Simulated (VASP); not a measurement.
A run of VASP 6.6.1 is set up as follows.

Contents of INCAR:

```
SYSTEM = SnGe
  PREC = Accurate
  ENCUT = 520
  EDIFF = 1E-7
  ISMEAR = -1
  SIGMA = 0.05
  LREAL = .FALSE.
  LASPH = .TRUE.
  NELM = 100
  ALGO = Normal
  ISIF = 2
  LWAVE = .FALSE.
  LCHARG = .TRUE.
  GGA = PE
  LELF = .TRUE.
  LVHAR = .TRUE.
  NBANDS = 21
```

File KPOINTS:

```
Automatic mesh
0
G
  8 8 8
  0 0 0
```

The input POSCAR:

```
SnGe
1.0
    0.0000000000      2.9011000000      2.9011000000
    2.9011000000      0.0000000000      2.9011000000
    2.9011000000      2.9011000000      0.0000000000
Sn Ge
1 1
Direct
    0.5000000000      0.5000000000      0.5000000000
    0.0000000000      0.0000000000      0.0000000000
```

Potentials or basis: VASP PAW PBE potentials, release 64 (Sn_d, Ge_d).

Launch:

```console
$ cat potpaw_PBE.64/Sn_d/POTCAR potpaw_PBE.64/Ge_d/POTCAR > POTCAR
$ mpirun -np 1 vasp_std > vasp.out
```

Question: Predict the pressure.

Answer: -0.1 GPa.

Question: Predict the band gap on the k mesh.

Answer: None (metal or under the smearing width).

Timing: the PBE single point behind this (2 atoms in its input) took 18 s of wall time on one MPI rank of AMD EPYC 9R45 (Zen 5). The host was shared with other jobs.
